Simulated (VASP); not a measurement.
# TiO2 (I4_1/amd) in VASP: band structure with PBE+D3(BJ)

Aim: the band structure of TiO2 with PBE+D3(BJ).

All numbers are computed with VASP 6.6.1; they aren't measurements. Logs are shortened: lines on timing, memory, paths and dates and some standing lists are left out, and cuts for length are marked.

## (1) The crystal as given

The structure is tetragonal, space group I4_1/amd (No. 141). The conventional cell has a = 3.790 Å, b = 3.790 Å, c = 9.581 Å, α = 90.00°, β = 90.00°, γ = 90.00°. Around Ti (site symmetry -4m2) lie 6 O at 1.94 to 1.99 Å. O (site symmetry 2mm) has 3 Ti at 1.94 to 1.99 Å as nearest neighbours.

The cell was built by a generator and needn't be a form met in nature.

## (2) Band structure, PBE+D3(BJ)

INCAR reads:

```
SYSTEM = TiO2
PREC = Accurate
ENCUT = 520
EDIFF = 1E-7
ISMEAR = 0
SIGMA = 0.02
LREAL = .False.
LASPH = .True.
NELM = 100
ALGO = Normal
ISIF = 2
LWAVE = .False.
LCHARG = .False.
LMAXMIX = 4
GGA = PE
IVDW = 12
```

KPOINTS reads:

```
regular mesh
0
Gamma
  8 8 10
  0 0 0
```

POSCAR reads:

```
TiO2                                    
1.0
   -1.8948189791      1.8948189791      4.7902727238
    1.8948189791     -1.8948189791      4.7902727238
    1.8948189791      1.8948189791     -4.7902727238
  Ti              O             
     2     4
Direct
     0.0000000000000000    0.0000000000000000    0.0000000000000000
     0.7500000000000000    0.2500000000000000    0.5000000000000000
     0.2080889655417692    0.2080889655417692    0.0000000000000000
     0.9580889655417691    0.4580889655417692    0.5000000000000000
     0.5419110344582309    0.0419110344582308    0.5000000000000000
     0.7919110344582309    0.7919110344582309    0.0000000000000000
```

KPOINTS_OPT reads:

```
path GXYSGZS1NPY1Z,XP
20
line-mode
reciprocal
 0.0000000000  0.0000000000  0.0000000000  G
-0.5000000000  0.5000000000  0.0000000000  X

-0.5000000000  0.5000000000  0.0000000000  X
-0.5000000000  0.5000000000 -0.0781695874  Y

-0.5000000000  0.5000000000 -0.0781695874  Y
-0.2890847937  0.2890847937 -0.2890847937  S

-0.2890847937  0.2890847937 -0.2890847937  S
 0.0000000000  0.0000000000  0.0000000000  G

 0.0000000000  0.0000000000  0.0000000000  G
 0.5000000000  0.5000000000 -0.5000000000  Z

 0.5000000000  0.5000000000 -0.5000000000  Z
 0.2890847937  0.7109152063 -0.7109152063  S1

 0.2890847937  0.7109152063 -0.7109152063  S1
 0.0000000000  0.5000000000 -0.5000000000  N

 0.0000000000  0.5000000000 -0.5000000000  N
-0.2500000000  0.7500000000 -0.2500000000  P

-0.2500000000  0.7500000000 -0.2500000000  P
 0.0781695874  0.9218304126 -0.5000000000  Y1

 0.0781695874  0.9218304126 -0.5000000000  Y1
 0.5000000000  0.5000000000 -0.5000000000  Z

-0.5000000000  0.5000000000  0.0000000000  X
-0.2500000000  0.7500000000 -0.2500000000  P
```

Potentials or basis: VASP PAW PBE potentials, release 64 (Ti_sv, O).

Started as:

```bash
$ cat potpaw_PBE.64/Ti_sv/POTCAR potpaw_PBE.64/O/POTCAR > POTCAR
$ mpirun -np 1 vasp_std > vasp.out
```

OUTCAR:

```text
SYSTEM = TiO2
   PREC = Accurate
   ENCUT = 520
   EDIFF = 1E-7
   ISMEAR = 0
   LREAL = .False.
   LASPH = .True.
   NELM = 100
   ISIF = 2
   GGA = PE
   IVDW = 12
 IVDW          = 12

 ion  position               nearest neighbor table
   1  0.000  0.000  0.000-   5 1.94   4 1.94   5 1.94   4 1.94   3 1.99   6 1.99
   2  0.750  0.250  0.500-   6 1.94   3 1.94   6 1.94   3 1.94   4 1.99   5 1.99
   3  0.208  0.208  0.000-   2 1.94   2 1.94   1 1.99
   4  0.958  0.458  0.500-   1 1.94   1 1.94   2 1.99
   5  0.542  0.042  0.500-   1 1.94   1 1.94   2 1.99
   6  0.792  0.792  0.000-   2 1.94   2 1.94   1 1.99

  LATTYP: Found a body centered tetragonal cell.
 ALAT       =     3.7896379582
 C/A-ratio  =     2.5280899002

  Lattice vectors:

 A1 = (  -1.8948189791,   1.8948189791,   4.7902727238)
 A2 = (   1.8948189791,  -1.8948189791,   4.7902727238)
 A3 = (   1.8948189791,   1.8948189791,  -4.7902727238)

Analysis of symmetry for initial positions (statically):
=====================================================================
 Subroutine PRICEL returns:
 Original cell was already a primitive cell.

 Routine SETGRP: Setting up the symmetry group for a
 body centered tetragonal supercell.

 Subroutine GETGRP returns: Found 16 space group operations
 (whereof  8 operations were pure point group operations)
 out of a pool of 16 trial point group operations.

The static configuration has the point symmetry D_2d.
 The point group associated with its full space group is D_4h.

Analysis of symmetry for dynamics (positions and initial velocities):
=====================================================================
 Subroutine PRICEL returns:
 Original cell was already a primitive cell.

 Routine SETGRP: Setting up the symmetry group for a
 body centered tetragonal supercell.

 Subroutine GETGRP returns: Found 16 space group operations
 (whereof  8 operations were pure point group operations)
 out of a pool of 16 trial point group operations.

The dynamic configuration has the point symmetry D_2d.
 The point group associated with its full space group is D_4h.

 Subroutine INISYM returns: Found 16 space group operations
 (whereof  8 operations are pure point group operations),
 and found     1 'primitive' translations

----------------------------------------------------------------------------------------

                                     Primitive cell

  volume of cell :      68.7948

  direct lattice vectors                    reciprocal lattice vectors
    -1.894818979  1.894818979  4.790272724     0.000000000  0.263877450  0.104378191
     1.894818979 -1.894818979  4.790272724     0.263877450  0.000000000  0.104378191
     1.894818979  1.894818979 -4.790272724     0.263877450  0.263877450  0.000000000

  length of vectors
     5.488842382  5.488842382  5.488842382     0.283771237  0.283771237  0.373179068

  position of ions in fractional coordinates (direct lattice)
     0.000000000  0.000000000  0.000000000
     0.750000000  0.250000000  0.500000000
     0.208088966  0.208088966  0.000000000
     0.958088966  0.458088966  0.500000000
     0.541911034  0.041911034  0.500000000
     0.791911034  0.791911034  0.000000000

  ion indices of the primitive-cell ions
   primitive index   ion index
                 1           1
                 2           2
                 3           3
                 4           4
                 5           5
                 6           6

----------------------------------------------------------------------------------------

 KPOINTS: regular mesh

Automatic generation of k-mesh.
 Grid dimensions read from file:
 generate k-points for:    8    8   10

 Generating k-lattice:

  Cartesian coordinates                     Fractional coordinates (reciprocal lattice)
     0.000000000  0.032984681  0.013047274     0.125000000  0.000000000  0.000000000
     0.032984681  0.000000000  0.013047274     0.000000000  0.125000000  0.000000000
     0.026387745  0.026387745  0.000000000     0.000000000  0.000000000  0.100000000

  Length of vectors
     0.035471405  0.035471405  0.037317907

  Shift w.r.t. Gamma in fractional coordinates (k-lattice)
     0.000000000  0.000000000  0.000000000

 -----------------------------------------------------------------------------
|                                                                             |
|           W    W    AA    RRRRR   N    N  II  N    N   GGGG   !!!           |
|           W    W   A  A   R    R  NN   N  II  NN   N  G    G  !!!           |
|           W    W  A    A  R    R  N N  N  II  N N  N  G       !!!           |
|           W WW W  AAAAAA  RRRRR   N  N N  II  N  N N  G  GGG   !            |
|           WW  WW  A    A  R   R   N   NN  II  N   NN  G    G                |
|           W    W  A    A  R    R  N    N  II  N    N   GGGG   !!!           |
|                                                                             |
|     Your reciprocal lattice and k-lattice belong to different lattice       |
|     classes:                                                                |
|                                                                             |
|        The reciprocal lattice is body-centered tetragonal,                  |
|        whereas your k-lattice is base-centered monoclinic.                  |
|                                                                             |
|     Results are often still useful ...                                      |
|                                                                             |
 -----------------------------------------------------------------------------

 WARNING: IBZKPT: internal override: KBLOWUP is changed to .FALSE.
      ... skipping the blow-up phase ...

 Subroutine IBZKPT returns following result:
 ===========================================

 Found    169 irreducible k-points:

 Following reciprocal coordinates:
            Coordinates               Weight
  0.000000  0.000000  0.000000      1.000000
  0.125000 -0.000000 -0.000000      4.000000
  0.250000 -0.000000 -0.000000      4.000000
  0.375000 -0.000000  0.000000      4.000000
  0.500000 -0.000000 -0.000000      4.000000
  0.125000  0.125000 -0.000000      2.000000
[... 16 lines left out ...]
  0.125000 -0.000000  0.100000      4.000000
  0.250000 -0.000000  0.100000      4.000000
 [... further k-points ...]
   k-points           NKPTS =    169   k-points in BZ     NKDIM =    169   number of bands    NBANDS=     28
   number of dos      NEDOS =    301   number of ions     NIONS =      6
   total plane-waves  NPLWV =  74088
   dimension x,y,z NGX =    42 NGY =   42 NGZ =   42
   dimension x,y,z NGXF=    84 NGYF=   84 NGZF=   84
   ions per type =               2   4
   NGX,Y,Z   is equivalent  to a cutoff of  12.72, 12.72, 12.72 a.u.
   NGXF,Y,Z  is equivalent  to a cutoff of  25.44, 25.44, 25.44 a.u.
 SYSTEM =  TiO2
   PREC   = accura    normal or accurate (medium, high low for compatibility)
   ISTART =      0    job   : 0-new  1-cont  2-samecut
   ICHARG =      2    charge: 1-file 2-atom 10-const
   ISPIN  =      1    spin polarized calculation?
   LNONCOLLINEAR =      F non collinear calculations
   LSORBIT =      F    spin-orbit coupling
   LASPH  =      T    aspherical Exc in radial PAW
   ENCUT  =  520.0 eV  38.22 Ry    6.18 a.u.  10.21 10.21 10.21*2*pi/ulx,y,z
   NELM   =    100;   NELMIN=  2; NELMDL= -5     # of ELM steps
   EDIFF  = 0.1E-06   stopping-criterion for ELM
   LREAL  =      F    real-space projection
   EDIFFG = 0.1E-05   stopping-criterion for IOM
   NSW    =      0    number of steps for IOM
   IBRION =     -1    ionic relax: 0-MD 1-quasi-New 2-CG
   NFREE  =      0    steps in history (QN), initial steepest desc. (CG)
   ISIF   =      2    stress and relaxation
   ISYM   =      2    0-nonsym 1-usesym 2-fastsym
   POTIM  = 0.5000    time-step for ionic-motion
   TEBEG  =    0.0;   TEEND  =   0.0 temperature during run
   PSTRESS=    0.0 pullay stress
   NELECT =      48.0000    total number of electrons
   NUPDOWN=      -1.0000    fix difference up-down
   EMIN   =  10.00;   EMAX   =-10.00  energy-range for DOS
   EFERMI =   0.00;   METHOD = LEGACY
   ISMEAR =     0;   SIGMA  =   0.02  broadening in eV -4-tet -1-fermi 0-gaus
   EFERMI_NEDOS =   21; number of points for ismear=-14 and -15
   IALGO  =     38    algorithm
   IMIX   =      4    mixing-type and parameters
     AMIX     =   0.40;   BMIX     =  1.00
     AMIX_MAG =   1.60;   BMIX_MAG =  1.00
  volume/ion in A,a.u.               =      11.47        77.38
  Fermi-wavevector in a.u.,A,eV,Ry     =   1.452011  2.743904 28.685666  2.108337
  Thomas-Fermi vector in A             =   2.569442
   LORBIT       =      0    0 simple, 1 ext, 2 COOP (PROOUT), +10 PAW based schemes
   GGA     = PE    functional components
   LHFCALC =     F    Hartree Fock is set to
   AEXX    =    0.0000 exact exchange contribution
   IVDW    =    12    specifies the selected vdW correction
   LEPSILON=     F    determine dielectric tensor
   LRPA    =     F    only Hartree local field effects (RPA)
 non-spin polarized calculation
 Gauss-broadening in eV      SIGMA  =   0.02
  energy-cutoff  :      520.00
  volume of cell :       68.79
 maximum number of plane-waves:      1865
 NGX is ok and might be reduce to    42
   NGX = 21   NGY = 21   NGZ = 21

 number of electron      47.9999991 magnetization

 Free energy of the ion-electron system (eV)
  ---------------------------------------------------
  ext. energy  EPLUGINS =         0.00000000
  ---------------------------------------------------
  free energy    TOTEN  =       -53.84758647 eV

  energy without entropy =      -53.84758647  energy(sigma->0) =      -53.84758647

 E-fermi :   3.4757     XC(G=0): -10.6875

 val. band max:        3.3144751218   @ k =   0.0000   0.0000   0.4000
 cond. band min:       5.4089098227   @ k =   0.0000   0.0000   0.0000
 fundamental gap:      2.0944347009
 Fermi energy:         3.4757409366

 k-point     1 :       0.0000    0.0000    0.0000
  band No.  band energies     occupation
      1     -53.1164      2.00000
      2     -53.0596      2.00000
      3     -29.5657      2.00000
      4     -29.3359      2.00000
      5     -29.3359      2.00000
      6     -29.2683      2.00000
[... 20 lines left out ...]
     27       7.2525      0.00000
     28       7.2647      0.00000

 k-point     2 :       0.1250   -0.0000   -0.0000
  band No.  band energies     occupation
      1     -53.1145      2.00000
      2     -53.0609      2.00000
      3     -29.5616      2.00000
      4     -29.3551      2.00000
      5     -29.3373      2.00000
      6     -29.2762      2.00000
[... 674 lines left out ...]
 k-point    24 :       0.2500   -0.0000    0.1000
  band No.  band energies     occupation
      1     -53.1047      2.00000
      2     -53.0675      2.00000
      3     -29.5511      2.00000
      4     -29.4331      2.00000
      5     -29.3496      2.00000
      6     -29.3102      2.00000
[... 20 lines left out ...]
     27       6.8185      0.00000
     28       6.9552      0.00000

 [... further k-points ...]

------------------------ aborting loop because EDIFF is reached ----------------------------------------

 Edisp (eV)   -1.34135

 E8    (eV) :    -0.5329

  FORCE on cell =-STRESS in cart. coord.  units (eV):
  Direction    XX          YY          ZZ          XY          YZ          ZX
  --------------------------------------------------------------------------------------
  -------------------------------------------------------------------------------------
  Total       0.10365     0.10365     0.09730     0.00000     0.00000     0.00000
  in kB       2.41389     2.41389     2.26601     0.00000     0.00000     0.00000
  external pressure =        2.36 kB  Pullay stress =        0.00 kB

 VOLUME and BASIS-vectors are now :
 -----------------------------------------------------------------------------
  energy-cutoff  :      520.00
  volume of cell :       68.79
      direct lattice vectors                 reciprocal lattice vectors
    -1.894818979  1.894818979  4.790272724     0.000000000  0.263877450  0.104378191
     1.894818979 -1.894818979  4.790272724     0.263877450  0.000000000  0.104378191
     1.894818979  1.894818979 -4.790272724     0.263877450  0.263877450  0.000000000

 POSITION                                       TOTAL-FORCE (eV/Angst)
 -----------------------------------------------------------------------------------
      0.00000      0.00000      0.00000        -0.000000     -0.000000     -0.000000
      0.00000      1.89482      2.39514        -0.000000     -0.000000     -0.000000
      0.00000      0.00000      1.99361        -0.000000      0.000000      0.005698
      0.00000      1.89482      4.38874         0.000000     -0.000000      0.005698
     -0.00000      1.89482      0.40153         0.000000     -0.000000     -0.005698
      0.00000      0.00000      7.58694        -0.000000      0.000000     -0.005698
 -----------------------------------------------------------------------------------
    total drift:                               -0.000000      0.000000      0.000000

  FREE ENERGIE OF THE ION-ELECTRON SYSTEM (eV)
  ---------------------------------------------------
  free  energy   TOTEN  =       -55.1889374593 eV

  energy  without entropy=      -55.1889374593  energy(sigma->0) =      -55.18893746
```

Run time: 23 min. Hardware: 1 thread of Intel Xeon Platinum 8559C (Emerald Rapids), shared host; peak memory 0.56 GiB.

Results:

```yaml
Free_energy: -55.1889 eV
Pressure: 0.2 GPa
Largest_force: 0.006 eV/Å
Band_gap_on_the_k_mesh: 2.09 eV, indirect (least direct gap 2.49 eV)
Band_gap_along_the_path: 2.08 eV, indirect (least direct gap 2.43 eV)
Dispersion_energy_per_atom: -0.224 eV
```

Forces on the atoms (eV/Å):
```
Ti   0.000  0.000  0.000
Ti   0.000  0.000  0.000
O    0.000  0.000  0.006
O    0.000  0.000  0.006
O    0.000  0.000 -0.006
O    0.000  0.000 -0.006
```

Levels at the corners of the path, in eV from the valence-band top:
| point | band 20 | band 21 | band 22 | band 23 | band 24 | band 25 | band 26 | band 27 | band 28 |
| --- | --- | --- | --- | --- | --- | --- | --- | --- | --- |
| Γ | -0.80 | -0.80 | -0.80 | -0.47 | -0.47 | 2.08 | 2.79 | 3.93 | 3.95 |
| X | -2.65 | -2.07 | -2.07 | -0.05 | -0.05 | 3.27 | 3.27 | 3.74 | 3.74 |
| X | -2.65 | -2.07 | -2.07 | -0.05 | -0.05 | 3.27 | 3.27 | 3.74 | 3.74 |
| Y | -2.75 | -1.91 | -1.91 | -0.09 | -0.09 | 3.24 | 3.24 | 3.69 | 3.69 |
| Y | -2.75 | -1.91 | -1.91 | -0.09 | -0.09 | 3.24 | 3.24 | 3.69 | 3.69 |
| S | -1.87 | -1.20 | -0.94 | -0.90 | -0.85 | 3.17 | 3.42 | 3.51 | 3.54 |
| S | -1.87 | -1.20 | -0.94 | -0.90 | -0.85 | 3.17 | 3.42 | 3.51 | 3.54 |
| Γ | -0.80 | -0.80 | -0.80 | -0.47 | -0.47 | 2.08 | 2.79 | 3.92 | 3.93 |
| Γ | -0.80 | -0.80 | -0.80 | -0.47 | -0.47 | 2.08 | 2.79 | 3.92 | 3.93 |
| Z | -1.36 | -1.28 | -1.28 | -0.14 | -0.14 | 2.42 | 2.42 | 3.70 | 3.70 |
| Z | -1.36 | -1.28 | -1.28 | -0.14 | -0.14 | 2.42 | 2.42 | 3.70 | 3.70 |
| S1 | -1.87 | -1.20 | -0.94 | -0.90 | -0.85 | 3.17 | 3.42 | 3.51 | 3.54 |
| S1 | -1.87 | -1.20 | -0.94 | -0.90 | -0.85 | 3.17 | 3.42 | 3.51 | 3.54 |
| N | -1.95 | -1.95 | -0.95 | -0.88 | -0.66 | 3.19 | 3.49 | 3.50 | 3.59 |
| N | -1.95 | -1.95 | -0.95 | -0.88 | -0.66 | 3.19 | 3.49 | 3.50 | 3.59 |
| P | -2.97 | -1.62 | -1.62 | -0.24 | -0.24 | 3.51 | 3.51 | 3.53 | 3.53 |
| P | -2.97 | -1.62 | -1.62 | -0.24 | -0.24 | 3.51 | 3.51 | 3.53 | 3.53 |
| Y1 | -2.75 | -1.91 | -1.91 | -0.09 | -0.09 | 3.24 | 3.24 | 3.69 | 3.69 |
| Y1 | -2.75 | -1.91 | -1.91 | -0.09 | -0.09 | 3.24 | 3.24 | 3.69 | 3.69 |
| Z | -1.36 | -1.28 | -1.28 | -0.14 | -0.14 | 2.42 | 2.42 | 3.70 | 3.70 |
| X | -2.65 | -2.07 | -2.07 | -0.05 | -0.05 | 3.27 | 3.27 | 3.74 | 3.74 |
| P | -2.97 | -1.62 | -1.62 | -0.24 | -0.24 | 3.51 | 3.51 | 3.53 | 3.53 |

Expect the measured gap to be larger: semilocal functionals such as PBE lack the derivative discontinuity.
